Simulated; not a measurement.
A trial cell of Sc2Al3N5, before relaxation:

Space group R-3m:H (No. 166). a = 3.369 Å, b = 3.369 Å, c = 41.261 Å, α = 90.00°, β = 90.00°, γ = 120.00°
```json
{"atom": "Sc", "site": "6c", "symmetry": "3m", "x": "0.0000", "y": "0.0000", "z": "0.9000"}
{"atom": "Al", "site": "6c", "symmetry": "3m", "x": "0.3333", "y": "0.6667", "z": "0.9667"}
{"atom": "Al", "site": "3b", "symmetry": "-3m", "x": "0.6667", "y": "0.3333", "z": "0.8333"}
{"atom": "N", "site": "6c", "symmetry": "3m", "x": "0.6667", "y": "0.3333", "z": "0.9333"}
{"atom": "N", "site": "6c", "symmetry": "3m", "x": "0.3333", "y": "0.6667", "z": "0.8667"}
{"atom": "N", "site": "3a", "symmetry": "-3m", "x": "0.0000", "y": "0.0000", "z": "0.0000"}
```

Level of theory: DFT PBE, scalar-relativistic, plane waves, PAW. Cutoff 420 eV, Gaussian smearing, Γ-centred meshes. Cell and atoms relax first on a coarse mesh and then on a converged one. In between, the cell is made exact in the group found at 0.06 Å. The steps can't lower the symmetry of their start. No spin polarisation.

A guess keeps its type if space group and coordination stay and the shape of the cell changes little (axis ratios within about 15 %, angles within 6°); the volume may change.

Problem. Does it keep its structure type, or change into something else?

Solution. It keeps its type. The symmetry stays R-3m (No. 166). The volume per atom shrinks by 28.4 %, from 13.5 to 9.7 Å³. The shortest distance goes from 2.38 Å (Al–N and Sc–N) to 2.08 Å (Al–N). The ratio c/a of the conventional cell changes by a factor of 0.99. Counting neighbours within 15 % of an atom's shortest distance, the start has Al 6, N 6, Sc 6 and the end Al 6, N 6, Sc 6.

The last run used a 12×12×12 mesh for its 10-atom cell and Gaussian smearing of 0.02 eV. Symmetry constrained the relaxation, so the result can be a saddle point.

Wall-clock times with 10 atoms in the input, where recorded: PBE single point, 2.6 s; PBE cell relaxation (2 runs), 25 to 43 s each. They ran on 4 threads of Intel Xeon Platinum 8488C (Sapphire Rapids). Launch command: `dft run input.yaml --threads 4 --pin off --max-ram 8192MiB --backend cpu --events-out ev --progress --plain --runs-dir out`. This isn't a like-for-like benchmark. The hosts were shared, and the program was a development build.
